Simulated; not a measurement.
Ti₃C polymorphs, one row open

These are results of DFT PBE, scalar-relativistic, plane waves, PAW, not measurements. Settings: cutoff 420 eV, Γ-centred meshes spaced at most about 0.3 Å⁻¹, and about 0.25 Å⁻¹ or finer for metals (2π included), Gaussian smearing. No spin polarisation.

All energies are static (0 K, no zero-point motion). Rows are sorted by volume; energies count from the lowest form computed. Coordination counts Ti atoms around C (those within 1.25 times the shortest such distance or 1.15 times the sum of covalent radii).

| row | form | source | atoms | coordination | V (Å³/atom) | gap on mesh (eV) | ΔE (meV/atom) |
| --- | --- | --- | --- | --- | --- | --- | --- |
| 1 | R-3m | invented | 4 | C 6 | 14.3 | 0 | 24 |
| 2 | P-3m1 | invented | 4 | C 6 | 14.4 | 0 | 0 |
| 3 | P6_322 | invented | 8 | C 6 | 14.5 | 0 | 32 |
| 4 | C2/m | invented | 8 | C 6 | 14.6 | 0 | 28 |
| 5 | P-31m | invented | 8 | C 6 | 14.6 | 0 | ? |
| 6 | Immm | invented | 4 | C 6 | 14.7 | 0 | 14 |

The cell of row 5:

```cif
data_structure
_symmetry_space_group_name_H-M 'P-31m'
_symmetry_Int_Tables_number 162
_cell_length_a 5.2709
_cell_length_b 5.2709
_cell_length_c 4.8605
_cell_angle_alpha 90.000
_cell_angle_beta 90.000
_cell_angle_gamma 120.000
_cell_volume 116.95
loop_
_atom_site_label
_atom_site_type_symbol
_atom_site_symmetry_multiplicity
_atom_site_Wyckoff_symbol
_atom_site_fract_x
_atom_site_fract_y
_atom_site_fract_z
_atom_site_occupancy
Ti1 Ti 6 k 0.65775 0.00000 0.25499 1
C1 C 2 d 0.33333 0.66667 0.50000 1
```

Q: Estimate the missing energy, and say where the row ranks.

A: 38 meV/atom, which puts it above row 3, the highest in the table. Counting Ti atoms around C, row 5 and the lowest form (row 2) both have C 6.

An observed structure of this formula, if there is one, may be missing.

For metals, differences of a few meV/atom aren't resolved. Cells relaxed within their symmetry can be saddle points. Some candidate types were left out of the draw beforehand, so a known form may be missing.
